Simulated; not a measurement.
# Molecular dynamics of BN

Input file:

```yaml
accuracy: low
crystal:
  lattice:
    - [7.53, 0.0, 0.0]
    - [-3.765, 6.521171, 0.0]
    - [0.0, 0.0, 11.0]
  atoms:
    - { symbol: B, position: [0.0, 0.0, 0.0909091] }
    - { symbol: "N", position: [0.22222222, 0.11111111, 0.0909091] }
    - { symbol: B, position: [1.0e-08, 0.33333334, 0.0909091] }
    - { symbol: "N", position: [0.22222223, 0.44444445, 0.0909091] }
    - { symbol: B, position: [1.0e-08, 0.66666668, 0.0909091] }
    - { symbol: "N", position: [0.22222223, 0.7777778, 0.0909091] }
    - { symbol: B, position: [0.33333333, 0.0, 0.0909091] }
    - { symbol: "N", position: [0.55555555, 0.11111111, 0.0909091] }
    - { symbol: B, position: [0.33333333, 0.33333334, 0.0909091] }
    - { symbol: "N", position: [0.55555555, 0.44444445, 0.0909091] }
    - { symbol: B, position: [0.33333334, 0.66666668, 0.0909091] }
    - { symbol: "N", position: [0.55555556, 0.7777778, 0.0909091] }
    - { symbol: B, position: [0.66666665, 0.0, 0.0909091] }
    - { symbol: "N", position: [0.88888887, 0.11111111, 0.0909091] }
    - { symbol: B, position: [0.66666666, 0.33333334, 0.0909091] }
    - { symbol: "N", position: [0.88888888, 0.44444445, 0.0909091] }
    - { symbol: B, position: [0.66666667, 0.66666668, 0.0909091] }
    - { symbol: "N", position: [0.88888889, 0.7777778, 0.0909091] }
basis:
  ecutwfc: 420.0
kpoints:
  mp_grid: { grid: [2, 2, 1] }
hamiltonian:
  xc: pbe
  dispersion: d3bj
scf:
  occupations: { method: fermi_dirac, width: 0.05 }
  lower_state_search: "off"
md:
  timestep: 1
  n_steps: 200
  ensemble: nvt_langevin
  temperature: 500.0
  initial_velocities: maxwell_boltzmann
  seed: 216077
  friction: 0.02
```

Run as:

```bash
$ dft run input.yaml --threads 1 --pin off --max-ram 3072MiB --backend cpu --events-out ev --progress --plain --runs-dir out
```

It starts from a relaxed structure.

Output, in part (step lines):

```
md step     0: t =     0.00 fs  T =   472.2 K  F+E_penalty+E_count = -4883.24113521 eV  E_kin = 1.098710 eV  (7 SCF iters)
md step     1: t =     1.00 fs  T =   474.9 K  F+E_penalty+E_count = -4883.20908848 eV  E_kin = 1.104869 eV  (8 SCF iters)
md step     2: t =     2.00 fs  T =   407.9 K  F+E_penalty+E_count = -4883.12099934 eV  E_kin = 0.948997 eV  (8 SCF iters)
md step     3: t =     3.00 fs  T =   372.5 K  F+E_penalty+E_count = -4882.99611235 eV  E_kin = 0.866775 eV  (7 SCF iters)
md step     4: t =     4.00 fs  T =   327.4 K  F+E_penalty+E_count = -4882.86051422 eV  E_kin = 0.761693 eV  (7 SCF iters)
md step     5: t =     5.00 fs  T =   278.4 K  F+E_penalty+E_count = -4882.73642348 eV  E_kin = 0.647729 eV  (6 SCF iters)
md step     6: t =     6.00 fs  T =   216.1 K  F+E_penalty+E_count = -4882.64301075 eV  E_kin = 0.502680 eV  (5 SCF iters)
md step     7: t =     7.00 fs  T =   208.5 K  F+E_penalty+E_count = -4882.58602488 eV  E_kin = 0.485094 eV  (6 SCF iters)
[... lines left out ...]
md step   199: t =   199.00 fs  T =   541.7 K  F+E_penalty+E_count = -4882.03899633 eV  E_kin = 1.260379 eV  (6 SCF iters)
md step   200: t =   200.00 fs  T =   549.2 K  F+E_penalty+E_count = -4882.11577309 eV  E_kin = 1.277704 eV  (7 SCF iters)
```

The steps, from the saved trajectory:

```csv
time (fs),T (K),potential energy less start (eV)
0.0,472,0.000
6.0,216,0.598
12.0,305,0.515
18.0,332,0.523
24.0,331,0.591
30.0,267,0.727
36.0,275,0.684
42.0,274,0.953
48.0,295,0.951
54.0,353,1.062
60.0,383,0.982
66.0,428,1.036
72.0,466,1.019
78.0,377,1.075
84.0,362,0.958
90.0,354,1.133
96.0,420,0.799
102.0,332,1.027
108.0,426,0.767
114.0,370,0.940
120.0,423,0.931
126.0,446,1.053
132.0,511,1.172
138.0,481,0.833
144.0,363,1.185
150.0,356,1.170
156.0,449,0.861
162.0,556,0.665
168.0,439,1.070
174.0,430,1.148
180.0,571,0.961
186.0,636,0.914
192.0,506,1.253
198.0,522,1.294
```

All steps were run. A run of 0.2 ps of so small a system gives no equilibrium averages. Limits of this set-up: slab without dipole correction, low accuracy level.

Mean squared displacements from the first frame to the last, about the centre of mass: B 0.01 Å², N 0.02 Å².

Last frame:

```xyz
18
Lattice="7.5300 0.0000 0.0000 -3.7650 6.5212 0.0000 0.0000 0.0000 11.0000" Properties=species:S:1:pos:R:3
B 0.092 -0.035 1.081
N 1.304 0.757 1.165
B -1.143 2.174 1.058
N 0.058 2.977 1.341
B -2.437 4.376 0.980
N -1.231 5.147 0.894
B 2.595 0.012 1.079
N 3.897 0.666 1.039
B 1.353 2.208 1.307
N 2.562 2.885 1.157
B 0.030 4.335 0.949
N 1.314 5.038 1.015
B 5.127 -0.062 1.049
N 6.332 0.723 0.983
B 3.897 2.185 1.049
N 5.143 2.913 0.942
B 2.531 4.355 1.059
N 3.821 5.048 1.055
```

Run time: 17 min on 1 thread of Arm Neoverse V1, with other jobs on the host, peak memory 0.7 GiB.
